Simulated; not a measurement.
## PbTiI6 in 7 trial structures

PbTiI6 was placed in 7 structures, borrowed from other compounds or built from prototypes, and relaxed with PBEsol and then r2SCAN+rVV10, symmetry kept. Energies are static, from a final single point; gaps are the least over its mesh and special points. Simulated, non-magnetic, generated structures, which need not be known phases.

```
                 start  ends in  volume (Å³/atom)  energy, r2SCAN+rVV10 (meV/atom)  gap, r2SCAN+rVV10 (eV)    shaken (PBEsol)
 ZrCrF6 type (No. 139)    Fm-3m             51.35                              185                    0.92      falls 137 meV
  LiVF6 type (No. 225)    Fm-3m             51.35                              185                    0.92      falls 137 meV
 MgTiF6 type (No. 148)      R-3             38.08                                0                    0.80  returns (8 atoms)
 MgZrF6 type (No. 225)    Fm-3m             51.42                              185                    0.92      falls 137 meV
TaNbAl6 type (No. 123)   P4/mmm             31.71                              756                   metal      falls 594 meV
 LaAlH6 type (No. 166)     R-3m             41.44                              816                   metal      falls 723 meV
   CuSnF6 type (No. 2)      R-3             38.08                                0                    0.80  returns (8 atoms)
```
Energies count from the lowest cell; the last column tells what a randomly displaced small cell does when relaxed without symmetry, which tests only the distortions that fit it.

Of the symmetric cells the lowest is the one started from MgTiF6 type (No. 148), which ends in R-3 (No. 148), 185 meV an atom below the next (ZrCrF6 type (No. 139)). With PBEsol some shaken cells land within 15 meV an atom of the lowest symmetric one. Other structures, not tried here, could lie lower.

The start from CuSnF6 type (No. 2) relaxes into the same structure as MgTiF6 type (No. 148). The start from LiVF6 type (No. 225), MgZrF6 type (No. 225) relaxes into the same structure as ZrCrF6 type (No. 139). The cells shaken are PBEsol's, whose volumes can differ from those tabled by ten per cent. The falls are PBEsol's, in meV an atom on the shaken cell's own mesh; a cell that falls isn't a minimum, and its place in the table may change once it distorts.

The cells in order of energy (the first three):
- MgTiF6 type (No. 148): R-3, 38.08 Å³ an atom. Around Ti lie 6 I at 2.75 Å; around Pb lie 6 I at 3.21 Å; around I lie 1 Ti at 2.75 Å and 1 Pb at 3.21 Å.
- ZrCrF6 type (No. 139): Fm-3m, 51.35 Å³ an atom. Around Ti lie 6 I at 2.74 Å; around Pb lie 6 I at 3.16 Å; around I lie 1 Ti at 2.74 Å and 1 Pb at 3.16 Å.
- TaNbAl6 type (No. 123): P4/mmm, 31.71 Å³ an atom. Ti is surrounded by 12 I at 3.32–3.74 Å; I is surrounded by 8 I at 3.66 Å and 4 Pb at 3.74 Å; I is surrounded by 8 I at 3.32 Å and 4 Ti at 3.74 Å; I is surrounded by 2 Ti at 3.32 Å and 8 I at 3.32–3.74 Å and 2 Pb at 3.66 Å; Pb is surrounded by 12 I at 3.66–3.74 Å.

The lowest symmetric cell:
```
Ti Pb I
1.0
     3.63519    2.09878    6.65512
    -3.63519    2.09878    6.65512
     0.00000   -4.19756    6.65512
Ti Pb I
1 1 6
Direct
  0.50000 0.50000 0.50000
  0.00000 0.00000 0.00000
  0.54586 0.90504 0.28259
  0.90504 0.28259 0.54586
  0.71741 0.45414 0.09496
  0.09496 0.71741 0.45414
  0.45414 0.09496 0.71741
  0.28259 0.54586 0.90504
```

Spin-orbit coupling is left out; in compounds of Pb, Bi, Tl or Hg it can lower a gap by up to about 1 eV, split its edges or invert the bands.

For some runs the program warns that the potential is rough where the density is thin, which bears on the empty states there.

Wall times with 8 atoms in the input: r2SCAN+rVV10 single point (7 runs), 21 s to 2 min each; r2SCAN+rVV10 relaxation (7 runs), 62 s to 2.2 min each; PBEsol relaxation (14 runs), 22 s to 9.2 min each. They ran on 4 threads of Arm Neoverse V1 or Arm Neoverse V2. Launch command: `dft run input.yaml --threads 4 --pin off --max-ram 4608MiB --backend cpu --events-out ev --progress --plain --runs-dir out`. Each time covers all that its run computed. The hosts were shared with other jobs. The program was a development build.
